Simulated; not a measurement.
input.yaml

```yaml
crystal:
  lattice:
    - [2.4e-05, -5.085577, -4.8e-05]
    - [6.175366, -3.0e-06, 2.697617]
    - [-3.719949, 1.1e-05, 6.669218]
  atoms:
    - { symbol: Si, position: [0.255618, 0.3395390203, 0.1888181787] }
    - { symbol: Si, position: [0.2629370552, 0.4952924218, 0.5250022053] }
    - { symbol: Si, position: [0.2283641334, 0.6213336973, 0.931469332] }
    - { symbol: Si, position: [0.7447598191, 0.3395388944, 0.1888186041] }
    - { symbol: Si, position: [0.7374577554, 0.4953089961, 0.5249887612] }
    - { symbol: Si, position: [0.7719974045, 0.6213271567, 0.9314726621] }
    - { symbol: Si, position: [0.2368996118, 0.9315755005, 0.2277976413] }
    - { symbol: Si, position: [0.2494596182, 0.1083798642, 0.6495127455] }
    - { symbol: Si, position: [0.763483107, 0.9315760366, 0.2278027081] }
    - { symbol: Si, position: [0.7509102531, 0.1083822963, 0.6495155523] }
    - { symbol: Co, position: [0.5001890572, 0.1685821141, 0.3883158478] }
    - { symbol: Co, position: [0.0001895741, 0.2367227122, 0.4217880205] }
    - { symbol: Co, position: [0.0001843912, 0.393490489, 0.7429677575] }
    - { symbol: Co, position: [0.5001828025, 0.643590453, 0.1594507359] }
    - { symbol: Co, position: [0.0001952132, 0.615684931, 0.2909903297] }
    - { symbol: Pd, position: [0.5001822449, 0.9061525908, 0.8943453296] }
    - { symbol: Pd, position: [0.5001799534, 0.3180342134, 0.8981236045] }
    - { symbol: Pd, position: [0.0001828435, 0.1103316834, 0.9788287671] }
    - { symbol: Pd, position: [0.5001773849, 0.8072001683, 0.4986357289] }
    - { symbol: Pd, position: [0.0001799776, 0.790549852, 0.6877100896] }
basis:
  ecutwfc: 420
kpoints:
  mp_grid: { grid: [6, 5, 5] }
hamiltonian:
  xc: pbe
scf:
  occupations: { method: gaussian, width: 0.1 }
  n_extra_bands: 10
output:
  forces: true
  stress: true
  eigenvalues: true
  populations: true
  dos:
    method: { smearing: { sigma: 0.1, scheme: gaussian } }
    projected: true
    de: 0.02
  write_density: true
  write_potential: true
  elf: true
  volumetric_format: npy
```

Run as
```bash
dft run input.yaml --threads 4 --pin off --max-ram 9216MiB --backend cpu --events-out ev --progress --plain --runs-dir out
```

All numbers below come from DFT PBE, scalar-relativistic, plane waves, PAW.

Abridged output:

```
scf.n_extra_bands = 10 over 108 filled bands (N_el = 215.0): the run solves 118 bands
Pseudopotentials: kind: paw
Pseudopotential: Si, paw, valence charge 4, recommended cutoff 420 eV (normal)
Pseudopotential: Co, paw, valence charge 17, recommended cutoff 420 eV (normal)
Pseudopotential: Pd, paw, valence charge 18, recommended cutoff 420 eV (normal)
Functional definition: PBE
Crystal: 20 atoms, lattice volume = 260.483 Å³
Basis set: ecut = 420 eV, 5111 PW (Γ), exchange–correlation on 72×96×108 points (8 copies of the dense FFT grid, shifted against one another)
Bands: 118, of which v1, the nominal top of the filled ones, is band 108 counted from 1 (107 counted from 0)
Symmetry: 1 space group operations
Space group: P1 (ITA 1), of the structure as read, at distance tolerance 6.4e-5 Å
k-points: 76 of 150 (time reversal used)
Initial density: superposition of atomic densities (neutral atoms: chi_scale 0, normalization atom), corrected by the library's trained network
Initial wavefunctions: pseudopotential atomic-orbital guess
Functional: x = pbe(κ = 0.804, μ = 0.21951497), c = pbe(β = 0.06672455)
SCF iter   1: F=—  HF=-66860.925305 eV  |F-HF|=—  |Δ(HF+E_count)|=         —  Δρ=1.30e-2  dr2=3.84e-1  ethr=1.77e-3  ⟨swp⟩=5.8  Hψ=35693  notcnv=0
SCF iter   2: F=—  HF=-66860.906003 eV  |F-HF|=—  |Δ(HF+E_count)|=   1.93e-2  Δρ=4.50e-3  dr2=6.16e-2  ethr=1.79e-4  ⟨swp⟩=1.0  Hψ=10944  notcnv=0  defer=1
SCF iter   3: F=—  HF=-66860.901619 eV  |F-HF|=—  |Δ(HF+E_count)|=   4.38e-3  Δρ=1.38e-3  dr2=9.72e-3  ethr=2.87e-5  ⟨swp⟩=1.1  Hψ=8753  notcnv=0  defer=1
SCF iter   4: F=—  HF=-66860.900944 eV  |F-HF|=—  |Δ(HF+E_count)|=   6.75e-4  Δρ=4.45e-4  dr2=9.63e-4  ethr=4.52e-6  ⟨swp⟩=2.1  Hψ=9799  notcnv=0  defer=1
SCF iter   5: F=—  HF=-66860.900795 eV  |F-HF|=—  |Δ(HF+E_count)|=   1.49e-4  Δρ=2.52e-4  dr2=2.08e-4  ethr=4.48e-7  ⟨swp⟩=2.0  Hψ=16782  notcnv=0  defer=1
SCF iter   6: F=—  HF=-66860.900784 eV  |F-HF|=—  |Δ(HF+E_count)|=   1.08e-5  Δρ=1.19e-4  dr2=3.70e-5  ethr=9.67e-8  ⟨swp⟩=2.0  Hψ=10550  notcnv=0  defer=1
SCF iter   7: F=—  HF=-66860.900988 eV  |F-HF|=—  |Δ(HF+E_count)|=   2.04e-4  Δρ=6.00e-5  dr2=1.03e-5  ethr=1.72e-8  ⟨swp⟩=2.0  Hψ=10525  notcnv=0  defer=1
SCF iter   8: F=—  HF=-66860.900987 eV  |F-HF|=—  |Δ(HF+E_count)|=   9.20e-7  Δρ=2.37e-5  dr2=1.35e-6  ethr=4.81e-9  ⟨swp⟩=2.0  Hψ=10414  notcnv=0  defer=1
SCF iter   9: F=—  HF=-66860.900987 eV  |F-HF|=—  |Δ(HF+E_count)|=   7.76e-8  Δρ=7.15e-6  dr2=1.42e-7  ethr=6.28e-10  ⟨swp⟩=1.7  Hψ=8937  notcnv=0  defer=1
SCF iter  10: F=-66860.900987 eV  HF=-66860.900987 eV  |F-HF|=1.33e-8  |Δ(HF+E_count)|=   1.32e-8  Δρ=2.55e-6  dr2=1.45e-8  ethr=4.65e-11  ⟨swp⟩=12.2  Hψ=60358  notcnv=0
SCF 1 converged in 10 iterations: F = -66860.900987 eV  dr2 = 1.45e-8
SCF converged after 10 iterations
Free energy (F): -66860.900987 eV
Harris-Foulkes:  -66860.900987 eV  (|F-HF|=1.33e-8)
Internal energy: -66860.860745 eV  (E = F + TS)
E sigma→0 (E₀):  -66860.880866 eV
Entropy (-TS):   -0.040242 eV (-2.012 meV/atom)
Fermi energy:    15.836057 eV
--- Per-component energies (eV) ---
  E_band       = -2242.205314
  E_kinetic    = 5291.757556
  E_local      = -30951.524464  (includes V_loc(G=0)·N_el)
  E_nonlocal   = 3608.853470
  E_hartree    = 13262.079337
  E_xc         = -2211.199348
  E_vxc        = -2580.778755  (∫ρ·V_xc dr)
  E_paw        = -31463.616420  (= ΣΔE_a)
  E_vpaw       = -4134.671672  (= ΣTr[D̂ρ^β])
  E_aug_tail   = 0.001424  (compensation charges beyond the density's cutoff)
  E_ewald      = -24397.212300
  E_smearing   = -0.040242  (= −TS)
--- Forces (eV/Å), atoms counted from 1 ---
  atom   1  Si    -0.01377779    -0.02165303    -0.00040743
  atom   2  Si     0.00165768    -0.02979937    -0.01655908
  atom   3  Si    -0.00232338    -0.00480772    -0.00465459
  atom   4  Si    -0.01369889     0.02174876    -0.00048455
  atom   5  Si     0.00117759     0.02993454    -0.01653346
  atom   6  Si    -0.00205560     0.00463051    -0.00477779
  atom   7  Si     0.00817452    -0.02641019    -0.00737218
  atom   8  Si     0.00808375    -0.02336624    -0.01849479
  atom   9  Si     0.00811542     0.02656900    -0.00745180
  atom  10  Si     0.00817757     0.02338304    -0.01862786
  atom  11  Co    -0.00108724    -0.00002997     0.02535086
  atom  12  Co     0.04315175     0.00007697    -0.00215753
  atom  13  Co     0.01350165    -0.00005679     0.02332388
  atom  14  Co    -0.00039719    -0.00031025     0.03306279
  atom  15  Co     0.00942763     0.00024394     0.00696553
  atom  16  Pd    -0.01428670    -0.00006469     0.00517930
  atom  17  Pd    -0.02430254    -0.00009225     0.01993498
  atom  18  Pd     0.00770722    -0.00004364     0.00232244
  atom  19  Pd    -0.03047200     0.00007756    -0.02428173
  atom  20  Pd    -0.00679711    -0.00003040     0.00562588
--- Stress (GPa, compression-positive) ---
        0.113204       0.000312       0.107410
        0.000312      -0.086688      -0.000152
        0.107409      -0.000152       0.081608
  P = ⅓ Tr σ = 0.0360 GPa (0.360 kbar)
--- Band table (eV; the first three rows and the last of 76) ---
  k-point 0: bands = ["-79.2729", "-79.1386", "-79.0743", "-79.0312", "-78.9766", "-69.7638", "-69.4716", "-69.3955", "-69.3802", "-69.2565", "-42.6414", "-42.6070", "-42.5756", "-42.5096", "-42.5057", "-42.4714", "-42.4552", "-42.4424", "-42.4162", "-42.3700", "-42.3379", "-42.2995", "-42.2721", "-42.2576", "-42.1381", "-35.6452", "-35.4672", "-35.4049", "-35.3720", "-35.3063", "-35.2403", "-35.1707", "-35.1603", "-35.1282", "-35.1069", "-35.0476", "-35.0364", "-35.0359", "-34.9552", "-34.8668", "2.7131", "4.6482", "4.9522", "5.3602", "6.0714", "7.5903", "7.9344", "8.2659", "8.5737", "8.7616", "8.8876", "9.0734", "9.2404", "9.3713", "9.5580", "9.7463", "9.9768", "10.2449", "10.4070", "10.89 ...
  k-point 1: bands = ["-79.2729", "-79.1386", "-79.0743", "-79.0312", "-78.9766", "-69.7638", "-69.4716", "-69.3955", "-69.3802", "-69.2565", "-42.6414", "-42.6070", "-42.5756", "-42.5096", "-42.5057", "-42.4714", "-42.4552", "-42.4424", "-42.4162", "-42.3700", "-42.3379", "-42.2995", "-42.2721", "-42.2576", "-42.1381", "-35.6452", "-35.4672", "-35.4049", "-35.3720", "-35.3063", "-35.2403", "-35.1707", "-35.1603", "-35.1282", "-35.1069", "-35.0476", "-35.0364", "-35.0359", "-34.9552", "-34.8668", "2.7988", "4.1883", "5.2334", "5.4491", "6.1357", "7.5912", "7.9959", "8.2366", "8.5018", "8.6812", "8.8794", "9.0370", "9.2005", "9.5463", "9.5790", "9.7356", "10.0544", "10.2631", "10.5120", "10.7 ...
  k-point 2: bands = ["-79.2729", "-79.1386", "-79.0743", "-79.0312", "-78.9766", "-69.7638", "-69.4716", "-69.3955", "-69.3802", "-69.2565", "-42.6414", "-42.6070", "-42.5756", "-42.5096", "-42.5057", "-42.4714", "-42.4552", "-42.4424", "-42.4162", "-42.3700", "-42.3379", "-42.2995", "-42.2721", "-42.2576", "-42.1381", "-35.6452", "-35.4672", "-35.4049", "-35.3720", "-35.3063", "-35.2403", "-35.1707", "-35.1603", "-35.1282", "-35.1069", "-35.0477", "-35.0363", "-35.0359", "-34.9552", "-34.8669", "3.0164", "3.6900", "5.3012", "5.6584", "6.2135", "7.5936", "8.1377", "8.1835", "8.4400", "8.6565", "8.7048", "9.1675", "9.1769", "9.5996", "9.6383", "9.7805", "10.0576", "10.2091", "10.5246", "10.7 ...
  k-point 75: bands = ["-79.2727", "-79.1386", "-79.0744", "-79.0312", "-78.9766", "-69.7637", "-69.4714", "-69.3954", "-69.3804", "-69.2566", "-42.6266", "-42.6071", "-42.5755", "-42.5108", "-42.5059", "-42.4731", "-42.4511", "-42.4420", "-42.4300", "-42.3712", "-42.3375", "-42.2995", "-42.2721", "-42.2599", "-42.1378", "-35.6451", "-35.4659", "-35.4060", "-35.3719", "-35.3066", "-35.2411", "-35.1738", "-35.1487", "-35.1354", "-35.0976", "-35.0528", "-35.0422", "-35.0299", "-34.9619", "-34.8653", "4.4229", "4.5202", "5.2454", "5.4810", "5.8613", "6.0142", "6.2707", "6.3430", "7.3113", "7.5365", "9.5752", "9.6087", "9.8099", "9.9098", "10.1667", "10.3165", "10.6592", "10.6617", "10.8074", "1 ...
--- Löwdin populations: 20 sites ---
  site symbol q [e]
     0     Si      4.1629
     1     Si      4.1957
     2     Si      4.2524
     3     Si      4.1629
     4     Si      4.1957
     5     Si      4.2524
     6     Si      4.2096
     7     Si      4.4827
     8     Si      4.2096
     9     Si      4.4827
    10     Co     16.6473
    11     Co     16.6610
    12     Co     16.7200
    13     Co     16.6909
    14     Co     16.6094
    15     Pd     17.3031
    16     Pd     17.2309
    17     Pd     17.2544
    18     Pd     17.2753
    19     Pd     17.2737
  spilling = 0.012685 (of n_electrons = 215.000000)
```

The run converged.

The run took 32 s on 4 threads of AMD EPYC 9R45 96-Core Processor (Zen 5) (shared host), peak memory 2.1 GiB.

Spin polarisation was left out, and a magnetic state may lie lower.